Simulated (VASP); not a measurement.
# AlP (F-43m) in VASP: single point with LDA

Aim: the single point of AlP with LDA.

Program: VASP 6.6.1. These are calculated values, not measurements. Logs are shortened: lines on timing, memory, paths and dates and some standing lists are left out, and cuts for length are marked.

**Measured values to compare with.**

From a printed reference work, data compilation, for a bulk crystal of AlP at 4.2 K: band gap 2.505 eV (indirect).

The runs below are set against these values where they give the same quantity.

### 1 The cell of the first run

The structure is cubic, space group F-43m (No. 216). The conventional cell has a = 5.434 Å, b = 5.434 Å, c = 5.434 Å, α = 90.00°, β = 90.00°, γ = 90.00°. Al (site symmetry -43m) has 4 P at 2.35 Å within 3.1 Å. Within 3.1 Å of P (site symmetry -43m) lie 4 Al at 2.35 Å.

### 2 Single point, LDA

Contents of INCAR:

```
SYSTEM = AlP
PREC = Accurate
ENCUT = 500
EDIFF = 1E-6
ISMEAR = 0
SIGMA = 0.02
LREAL = .False.
LASPH = .True.
NELM = 120
ALGO = Normal
ISIF = 2
LWAVE = .False.
LCHARG = .False.
NBANDS = 11
GGA_COMPAT = .False.
```

Contents of KPOINTS:

```
Automatic mesh
0
Gamma
  12 12 12
  0 0 0
```

Contents of POSCAR:

```
AlP
1.0
    0.0000000000      2.7169780679      2.7169780679
    2.7169780679      0.0000000000      2.7169780679
    2.7169780679      2.7169780679      0.0000000000
Al P
1 1
Direct
    0.0000000000      0.0000000000      0.0000000000
    0.7500000000      0.7500000000      0.7500000000
```

Potentials or basis: VASP PAW LDA potentials, release 64 (Al, P).

Run with:

```console
> cat potpaw_LDA.64/Al/POTCAR potpaw_LDA.64/P/POTCAR > POTCAR
> mpirun -np 1 vasp_std > vasp.out
```

OUTCAR:

```text
SYSTEM = AlP
   PREC = Accurate
   ENCUT = 500
   EDIFF = 1E-6
   ISMEAR = 0
   LREAL = .False.
   LASPH = .True.
   NELM = 120
   ISIF = 2

 ion  position               nearest neighbor table
   1  0.000  0.000  0.000-   2 2.35   2 2.35   2 2.35   2 2.35
   2  0.750  0.750  0.750-   1 2.35   1 2.35   1 2.35   1 2.35

  LATTYP: Found a face centered cubic cell.
 ALAT       =     5.4339561358

  Lattice vectors:

 A1 = (   0.0000000000,   2.7169780679,   2.7169780679)
 A2 = (   2.7169780679,   0.0000000000,   2.7169780679)
 A3 = (   2.7169780679,   2.7169780679,   0.0000000000)

Analysis of symmetry for initial positions (statically):
=====================================================================
 Subroutine PRICEL returns:
 Original cell was already a primitive cell.

 Routine SETGRP: Setting up the symmetry group for a
 face centered cubic supercell.

 Subroutine GETGRP returns: Found 24 space group operations
 (whereof 24 operations were pure point group operations)
 out of a pool of 48 trial point group operations.

The static configuration has the point symmetry T_d .

Analysis of symmetry for dynamics (positions and initial velocities):
=====================================================================
 Subroutine PRICEL returns:
 Original cell was already a primitive cell.

 Routine SETGRP: Setting up the symmetry group for a
 face centered cubic supercell.

 Subroutine GETGRP returns: Found 24 space group operations
 (whereof 24 operations were pure point group operations)
 out of a pool of 48 trial point group operations.

The dynamic configuration has the point symmetry T_d .

 Subroutine INISYM returns: Found 24 space group operations
 (whereof 24 operations are pure point group operations),
 and found     1 'primitive' translations

----------------------------------------------------------------------------------------

                                     Primitive cell

  volume of cell :      40.1133

  direct lattice vectors                    reciprocal lattice vectors
     0.000000000  2.716978068  2.716978068    -0.184027985  0.184027985  0.184027985
     2.716978068  0.000000000  2.716978068     0.184027985 -0.184027985  0.184027985
     2.716978068  2.716978068  0.000000000     0.184027985  0.184027985 -0.184027985

  length of vectors
     3.842387232  3.842387232  3.842387232     0.318745821  0.318745821  0.318745821

  position of ions in fractional coordinates (direct lattice)
     0.000000000  0.000000000  0.000000000
     0.750000000  0.750000000  0.750000000

  ion indices of the primitive-cell ions
   primitive index   ion index
                 1           1
                 2           2

----------------------------------------------------------------------------------------

 KPOINTS: Automatic mesh

Automatic generation of k-mesh.
 Grid dimensions read from file:
 generate k-points for:   12   12   12

 Generating k-lattice:

  Cartesian coordinates                     Fractional coordinates (reciprocal lattice)
    -0.015335665  0.015335665  0.015335665     0.083333333  0.000000000  0.000000000
     0.015335665 -0.015335665  0.015335665     0.000000000  0.083333333  0.000000000
     0.015335665  0.015335665 -0.015335665     0.000000000  0.000000000  0.083333333

  Length of vectors
     0.026562152  0.026562152  0.026562152

  Shift w.r.t. Gamma in fractional coordinates (k-lattice)
     0.000000000  0.000000000  0.000000000

 Subroutine IBZKPT returns following result:
 ===========================================

 Found     72 irreducible k-points:

 Following reciprocal coordinates:
            Coordinates               Weight
  0.000000  0.000000  0.000000      1.000000
  0.083333  0.000000  0.000000      8.000000
  0.166667  0.000000  0.000000      8.000000
  0.250000  0.000000  0.000000      8.000000
  0.333333  0.000000  0.000000      8.000000
  0.416667  0.000000  0.000000      8.000000
[... 16 lines left out ...]
  0.500000  0.166667  0.000000     24.000000
 -0.416667  0.166667  0.000000     24.000000
 [... further k-points ...]
   k-points           NKPTS =     72   k-points in BZ     NKDIM =     72   number of bands    NBANDS=     11
   number of dos      NEDOS =    301   number of ions     NIONS =      2
   total plane-waves  NPLWV =  21952
   dimension x,y,z NGX =    28 NGY =   28 NGZ =   28
   dimension x,y,z NGXF=    56 NGYF=   56 NGZF=   56
   ions per type =               1   1
   NGX,Y,Z   is equivalent  to a cutoff of  12.11, 12.11, 12.11 a.u.
   NGXF,Y,Z  is equivalent  to a cutoff of  24.23, 24.23, 24.23 a.u.
 SYSTEM =  AlP
   PREC   = accura    normal or accurate (medium, high low for compatibility)
   ISTART =      0    job   : 0-new  1-cont  2-samecut
   ICHARG =      2    charge: 1-file 2-atom 10-const
   ISPIN  =      1    spin polarized calculation?
   LNONCOLLINEAR =      F non collinear calculations
   LSORBIT =      F    spin-orbit coupling
   LASPH  =      T    aspherical Exc in radial PAW
   ENCUT  =  500.0 eV  36.75 Ry    6.06 a.u.   7.01  7.01  7.01*2*pi/ulx,y,z
   NELM   =    120;   NELMIN=  2; NELMDL= -5     # of ELM steps
   EDIFF  = 0.1E-05   stopping-criterion for ELM
   LREAL  =      F    real-space projection
   EDIFFG = 0.1E-04   stopping-criterion for IOM
   NSW    =      0    number of steps for IOM
   IBRION =     -1    ionic relax: 0-MD 1-quasi-New 2-CG
   NFREE  =      0    steps in history (QN), initial steepest desc. (CG)
   ISIF   =      2    stress and relaxation
   ISYM   =      2    0-nonsym 1-usesym 2-fastsym
   POTIM  = 0.5000    time-step for ionic-motion
   TEBEG  =    0.0;   TEEND  =   0.0 temperature during run
   PSTRESS=    0.0 pullay stress
   NELECT =       8.0000    total number of electrons
   NUPDOWN=      -1.0000    fix difference up-down
   EMIN   =  10.00;   EMAX   =-10.00  energy-range for DOS
   EFERMI =   0.00;   METHOD = LEGACY
   ISMEAR =     0;   SIGMA  =   0.02  broadening in eV -4-tet -1-fermi 0-gaus
   EFERMI_NEDOS =   21; number of points for ismear=-14 and -15
   IALGO  =     38    algorithm
   IMIX   =      4    mixing-type and parameters
     AMIX     =   0.40;   BMIX     =  1.00
     AMIX_MAG =   1.60;   BMIX_MAG =  1.00
  volume/ion in A,a.u.               =      20.06       135.35
  Fermi-wavevector in a.u.,A,eV,Ry     =   0.956479  1.807483 12.447314  0.914852
  Thomas-Fermi vector in A             =   2.085411
   LORBIT       =      0    0 simple, 1 ext, 2 COOP (PROOUT), +10 PAW based schemes
   GGA     = CA    functional components
   LHFCALC =     F    Hartree Fock is set to
   AEXX    =    0.0000 exact exchange contribution
   IVDW    =     0    specifies the selected vdW correction
   LEPSILON=     F    determine dielectric tensor
   LRPA    =     F    only Hartree local field effects (RPA)
 non-spin polarized calculation
 Gauss-broadening in eV      SIGMA  =   0.02
  energy-cutoff  :      500.00
  volume of cell :       40.11
 maximum number of plane-waves:      1036
   NGX = 13   NGY = 13   NGZ = 13

 number of electron       8.0000000 magnetization

 Free energy of the ion-electron system (eV)
  ---------------------------------------------------
  ext. energy  EPLUGINS =         0.00000000
  ---------------------------------------------------
  free energy    TOTEN  =       -11.41337847 eV

  energy without entropy =      -11.41337847  energy(sigma->0) =      -11.41337847

 E-fermi :   4.7283     XC(G=0):  -9.5037

 val. band max:        4.5822209348   @ k =   0.0000   0.0000   0.0000
 cond. band min:       5.9969892383   @ k =   0.5000   0.5000   0.0000
 fundamental gap:      1.4147683036
 Fermi energy:         4.7282871127

 k-point     1 :       0.0000    0.0000    0.0000
  band No.  band energies     occupation
      1      -7.0057      2.00000
      2       4.5822      2.00000
      3       4.5822      2.00000
      4       4.5822      2.00000
      5       7.8237      0.00000
      6       9.0751      0.00000
      7       9.0751      0.00000
      8       9.0751      0.00000
      9      13.4117      0.00000
     10      13.4117      0.00000
     11      14.6680      0.00000

 k-point     2 :       0.0833    0.0000    0.0000
  band No.  band energies     occupation
      1      -6.9269      2.00000
      2       3.9348      2.00000
      3       4.5101      2.00000
      4       4.5101      2.00000
      5       8.1699      0.00000
      6       9.2161      0.00000
      7       9.2161      0.00000
      8       9.2262      0.00000
      9      13.1210      0.00000
     10      13.1210      0.00000
     11      15.0346      0.00000

 k-point     3 :       0.1667    0.0000    0.0000
  band No.  band energies     occupation
      1      -6.6958      2.00000
      2       2.6715      2.00000
      3       4.3339      2.00000
      4       4.3339      2.00000
      5       8.1340      0.00000
      6       9.5157      0.00000
      7       9.5157      0.00000
      8      10.1899      0.00000
      9      12.7348      0.00000
     10      12.7348      0.00000
     11      15.2625      0.00000

 k-point     4 :       0.2500    0.0000    0.0000
  band No.  band energies     occupation
      1      -6.3323      2.00000
      2       1.3466      2.00000
      3       4.1302      2.00000
      4       4.1302      2.00000
      5       7.8244      0.00000
      6       9.6670      0.00000
      7       9.6670      0.00000
      8      11.4561      0.00000
      9      12.8629      0.00000
     10      12.8629      0.00000
     11      14.7807      0.00000

 k-point     5 :       0.3333    0.0000    0.0000
  band No.  band energies     occupation
      1      -5.8843      2.00000
      2       0.1614      2.00000
      3       3.9568      2.00000
      4       3.9568      2.00000
      5       7.5450      0.00000
      6       9.5556      0.00000
      7       9.5556      0.00000
      8      12.4165      0.00000
      9      13.6769      0.00000
     10      13.6769      0.00000
     11      14.7620      0.00000
[... 211 lines left out ...]
 k-point    21 :       0.3333    0.1667    0.0000
  band No.  band energies     occupation
      1      -5.9341      2.00000
      2       0.9182      2.00000
      3       3.2105      2.00000
      4       3.3799      2.00000
      5       7.8753      0.00000
      6       9.4690      0.00000
      7      10.2851      0.00000
      8      10.9512      0.00000
      9      13.7329      0.00000
     10      14.7468      0.00000
     11      16.3633      0.00000

 k-point    22 :       0.4167    0.1667    0.0000
  band No.  band energies     occupation
      1      -5.4983      2.00000
      2      -0.0477      2.00000
      3       2.8370      2.00000
      4       3.3116      2.00000
      5       7.7897      0.00000
      6       9.6983      0.00000
      7      10.7307      0.00000
      8      10.7458      0.00000
      9      14.6997      0.00000
     10      15.8372      0.00000
     11      16.4912      0.00000

 k-point    23 :       0.5000    0.1667    0.0000
  band No.  band energies     occupation
      1      -5.1511      2.00000
      2      -0.6947      2.00000
      3       2.5294      2.00000
      4       3.3569      2.00000
      5       7.7930      0.00000
      6       9.5895      0.00000
      7      10.4540      0.00000
      8      11.9271      0.00000
      9      14.7206      0.00000
     10      16.1094      0.00000
     11      17.2306      0.00000

 k-point    24 :      -0.4167    0.1667    0.0000
  band No.  band energies     occupation
      1      -5.0948      2.00000
      2      -0.7880      2.00000
      3       2.3377      2.00000
      4       3.5081      2.00000
      5       7.9450      0.00000
      6       9.5445      0.00000
      7      10.2551      0.00000
      8      12.8375      0.00000
      9      14.4957      0.00000
     10      14.6096      0.00000
     11      16.6698      0.00000

 [... further k-points ...]

------------------------ aborting loop because EDIFF is reached ----------------------------------------

  FORCE on cell =-STRESS in cart. coord.  units (eV):
  Direction    XX          YY          ZZ          XY          YZ          ZX
  --------------------------------------------------------------------------------------
  -------------------------------------------------------------------------------------
  Total        0.0113197      0.0113197      0.0113197      0.0000000     -0.0000000     -0.0000000
  in kB        0.4521240      0.4521240      0.4521240      0.0000000     -0.0000000     -0.0000000
  external PRESSURE =       0.4521240 kB  Pullay stress =       0.0000000 kB

 VOLUME and BASIS-vectors are now :
 -----------------------------------------------------------------------------
  energy-cutoff  :      500.00
  volume of cell :       40.11
      direct lattice vectors                 reciprocal lattice vectors
     0.000000000  2.716978068  2.716978068    -0.184027985  0.184027985  0.184027985
     2.716978068  0.000000000  2.716978068     0.184027985 -0.184027985  0.184027985
     2.716978068  2.716978068  0.000000000     0.184027985  0.184027985 -0.184027985

 POSITION                                       TOTAL-FORCE (eV/Angst)
 -----------------------------------------------------------------------------------
      0.00000      0.00000      0.00000         0.000000      0.000000      0.000000
      4.07547      4.07547      4.07547        -0.000000     -0.000000     -0.000000
 -----------------------------------------------------------------------------------
    total drift:                                0.000000      0.000000      0.000000

  FREE ENERGIE OF THE ION-ELECTRON SYSTEM (eV)
  ---------------------------------------------------
  free  energy   TOTEN  =       -11.4133784713 eV

  energy  without entropy=      -11.4133784713  energy(sigma->0) =      -11.41337847
```

Run time: 26 s. Hardware: 1 thread of AMD EPYC 7R13 (Zen 3), shared host; peak memory 0.12 GiB.

Results:

- Free energy: -11.4134 eV
- Pressure: 0.0 GPa
- Band gap on the k mesh: 1.41 eV (least direct gap 3.24 eV)

### 3 Against experiment

Step 2. Measured gap of AlP: 2.505 eV (indirect; 4.2 K; a printed reference work, data compilation). This calculation gives 1.41 eV (-1.09 eV). The value is that of LDA on a finite k mesh, which can miss the band edges, without temperature or zero-point motion. Semilocal functionals fall short of measured gaps as a rule.
